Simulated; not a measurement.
All numbers below come from an electronic-structure code, DFT PBE, scalar-relativistic, plane waves, PAW. All cells share a 420 eV cutoff and Γ-centred k meshes spaced at most about 0.3 Å⁻¹ (about 0.25 or finer for metals, 2π included). No spin polarisation.

Temperature and zero-point effects are left out.

Two relaxed structures of SrAl2O5:

A.

```
CELL_PARAMETERS angstrom
-2.22028 4.64645 2.47903
2.22028 -4.64645 2.47903
2.22028 4.64645 -2.47903
ATOMIC_POSITIONS crystal
Sr 0.86359 0.86359 0.00000
Al 0.24022 0.92002 0.32019
Al 0.59983 0.92002 0.67981
O 0.54872 0.04872 0.50000
O 0.32932 0.87895 0.95336
O 0.32932 0.37596 0.45037
O 0.92558 0.87895 0.54963
O 0.92558 0.37596 0.04664
```

B.

```
CELL_PARAMETERS angstrom
3.51335 0.00000 0.00000
0.00000 10.65754 0.00000
0.00000 0.00000 5.90267
ATOMIC_POSITIONS crystal
Sr 0.00000 0.50000 0.94193
Sr 0.50000 0.00000 0.05807
Al 0.50000 0.64601 0.51156
Al 0.50000 0.35399 0.51156
Al 0.00000 0.14601 0.48844
Al 0.00000 0.85399 0.48844
O 0.50000 0.57105 0.22396
O 0.50000 0.42895 0.22396
O 0.50000 0.50000 0.66469
O 0.00000 0.69124 0.60987
O 0.00000 0.30876 0.60987
O 0.00000 0.07105 0.77604
O 0.00000 0.92895 0.77604
O 0.00000 0.00000 0.33531
O 0.50000 0.19124 0.39013
O 0.50000 0.80876 0.39013
```

Question: Which would you expect to be lower, and how large is the difference?

Answer: B is lower, by 215 meV/atom. A has space group Imm2 (No. 44), 12.8 Å³/atom and no gap on its mesh; B has space group Pmmn (No. 59), 13.8 Å³/atom and a gap of 3.57 eV. Counting O atoms around Al and Sr (those within 1.25 times the shortest such distance or 1.15 times the sum of covalent radii, 1.27 where that leaves under three; a plus sign parts nearer from farther groups), A has Sr 6, Al 5 and B has Sr 6+2, Al 5. B holds O–O pairs (shortest 1.51 Å, as in peroxide); in A the shortest O–O distance is 2.21 Å. The lower one is the more open, so pressure narrows the difference. In A, Sr has 4 O at 2.54 Å, 2 O at 2.71 Å, 2 Al at 2.99 Å and 4 O at 3.21 Å; Al has 5 O at 1.79–1.87 Å and 1 Sr at 2.99 Å; O on a site of symmetry mm2 is surrounded by 2 Al at 1.79 Å and 2 Sr at 2.71 Å; 1 more site not described. In B, around Sr lie 6 O at 2.40–2.54 Å, 2 O at 2.83 Å and 4 Al at 3.46 Å; around Al lie 5 O at 1.80–1.91 Å, 2 Al at 2.83 Å, 1 O at 2.87 Å, 1 Al at 3.11 Å and 2 Sr at 3.46 Å; O on a site of symmetry m is surrounded by 1 O at 1.51 Å, 1 Al at 1.88 Å and 2 Sr at 2.54 Å; 2 more sites not described. Both come from invented guesses.

Kohn–Sham gaps at this level usually fall short of measured ones. A magnetic state wasn't ruled out in cells without spin, among them Imm2. Cells relaxed within their symmetry can be saddle points.
